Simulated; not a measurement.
The base level is DFT PBE, scalar-relativistic, plane waves, PAW. Cutoff 420 eV, Γ-centred meshes of about 0.25 Å⁻¹ or finer for metals and 0.3 Å⁻¹ for insulators (2π included), Gaussian smearing. No spin polarisation.

Structures of Ga2AsSe4, relaxed with PBE:

A.

```
Ga As Se
1.0
    -3.15733    3.15733    4.87360
     3.15733   -3.15733    4.87360
     3.15733    3.15733   -4.87360
Ga As Se
2 1 4
Direct
  0.25000 0.75000 0.50000
  0.50000 0.50000 0.00000
  0.00000 0.00000 0.00000
  0.87674 0.40180 0.01429
  0.38751 0.86245 0.98571
  0.13756 0.12326 0.52506
  0.59820 0.61249 0.47494
```

B.

```
Ga As Se
1.0
     3.86148    0.00000    0.00000
    -1.93074    3.34414    0.00000
     0.00000    0.00000   29.98664
Ga As Se
4 2 8
Cartesian
  1.9307 1.1147 22.3231
  0.0000 0.0000 1.2314
  0.0000 0.0000 28.7553
  0.0000 2.2294 7.6635
  0.0000 0.0000 18.3084
  0.0000 0.0000 11.6782
  0.0000 0.0000 23.4567
  1.9307 1.1147 19.9693
  0.0000 2.2294 16.8627
  0.0000 2.2294 2.3796
  1.9307 1.1147 27.6070
  0.0000 0.0000 6.5300
  0.0000 2.2294 10.0173
  1.9307 1.1147 13.1240
```

With PBE the energies per atom relative to A are: B −99 meV.

Question: What do the differences become with r2SCAN (500 eV) at these PBE geometries?

Answer: The order stays B < A.

| cell | group | coarse PBE screen (meV/atom, to 10) | PBE, fine mesh (meV/atom) | r2SCAN at the PBE cell (meV/atom) | r2SCAN pressure (GPa) | gap PBE (eV) | gap r2SCAN (eV) |
| --- | --- | --- | --- | --- | --- | --- | --- |
| A | I-4 | 0 | 0 | 0 | -1.8 | 0.00 | 0.00 |
| B | P-3m1 | -90 | -99 | -108 | -1.8 | 0.28 | 0.60 |

Energies count from A, gaps are read on the mesh, and pressure is positive in compression.

Weakly bound directions are ill-defined at this level, which has no dispersion term (P-3m1), and this can change margins and order among such cells. Kohn–Sham gaps at this level usually fall short of measured ones. In I-4 an odd number of electrons in the primitive cell allows no gap without spin; a larger cell or a magnetic state could open one. Small gaps are read on the mesh alone, and bands can cross between its points. With atoms moved at random, A came back. B had no clear such test and can be a saddle point.

Wall times with 7 to 14 atoms in the input, where recorded: r2SCAN single point (2 runs), 2.5 to 3.7 min each on one thread; PBE cell relaxation (2 runs), 58 s to 8.9 min each on 1 to 4 threads. They ran on Intel Xeon Platinum 8375C (Ice Lake). Launch command of the longest: `dft run input.yaml --threads 1 --pin off --max-ram 2560MiB --backend cpu --events-out ev --progress --plain --runs-dir out`. Each time covers all that its run computed. The hosts were shared, and the program was a development build.
